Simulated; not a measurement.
CdHgSeBr: reading a single point

```
Hg Cd Br Se
1.0
     8.87281    0.09101   -0.01046
     4.34359   -9.16063   -0.07256
     0.00536   -0.03380   -4.61034
Hg Cd Br Se
4 4 4 4
Direct
  0.74164 0.99767 0.49648
  0.25882 0.00676 0.48579
  0.85357 0.28930 0.50662
  0.15251 0.69390 0.48687
  0.57381 0.27242 0.00724
  0.42869 0.72273 0.00830
  0.84658 0.71785 0.99887
  0.15349 0.27228 0.99802
  0.74967 0.49781 0.99341
  0.23502 0.51465 0.99382
  0.49625 0.99715 0.99971
  0.99467 0.99938 0.00539
  0.60920 0.25739 0.51166
  0.39545 0.74121 0.50333
  0.85939 0.74295 0.50503
  0.13364 0.26090 0.50122
```

Level: revPBE, no spin polarisation; 420 eV; 3×2×4 (shifted by 0, 0.5, 0.5 steps) mesh; fermi-dirac occupations (width 0.1 eV); the program, fixed geometry.

(1) What does the stress say?

(2) Which atom feels the largest force, and which way?

(3) What do density and ELF say about some of the short contacts?

(4) What is the formation energy?

(5) Metal or insulator?

Origin: a cell with some sites substituted, so it need not be a known compound. Caveats: many states at the Fermi level without spin polarisation, so a magnetic state may lie lower; the k mesh is coarse if the cell is a metal; atoms or cell far from equilibrium; forces of this functional can be a tenth off on these datasets.

Results:

(1) The pressure is 25.0 GPa (compression positive), so with the atoms held at these fractions the cell would first expand; the forces are large, so a full relaxation may end otherwise. The principal stresses 16.2, 18.6, 40.3 GPa differ, so its shape would change too.

(2) The largest is on Se13: 2.90 eV/Å, components (-2.42, -1.51, 0.53). It makes 93° with the line to a nearest neighbour, Cd5 at 2.30 Å.

(3) Cd–Se at 2.30 Å: least valence density 0.70 e/Å³ and ELF 0.36 there. Hg–Se at 2.32 Å: least valence density 0.78 e/Å³ and ELF 0.50 there. Cd–Br at 2.71 Å: least valence density 0.31 e/Å³ and ELF 0.19 there. Both are smooth PAW fields, read partly inside the augmentation spheres.

(4) 0.45 eV an atom against the elements' usual phases (free molecules for gases, crystals otherwise, with no correction for O₂ or N₂), so at this geometry it isn't bound against them. Relaxing would lower it.

(5) It is a metal, with about 6.4 states/eV a cell as the mean within 0.25 eV of the Fermi level.

Cost: the run behind this (16 atoms in its input) took 2.2 min (wall time) on 2 threads (processor not recorded). The program was a development build.
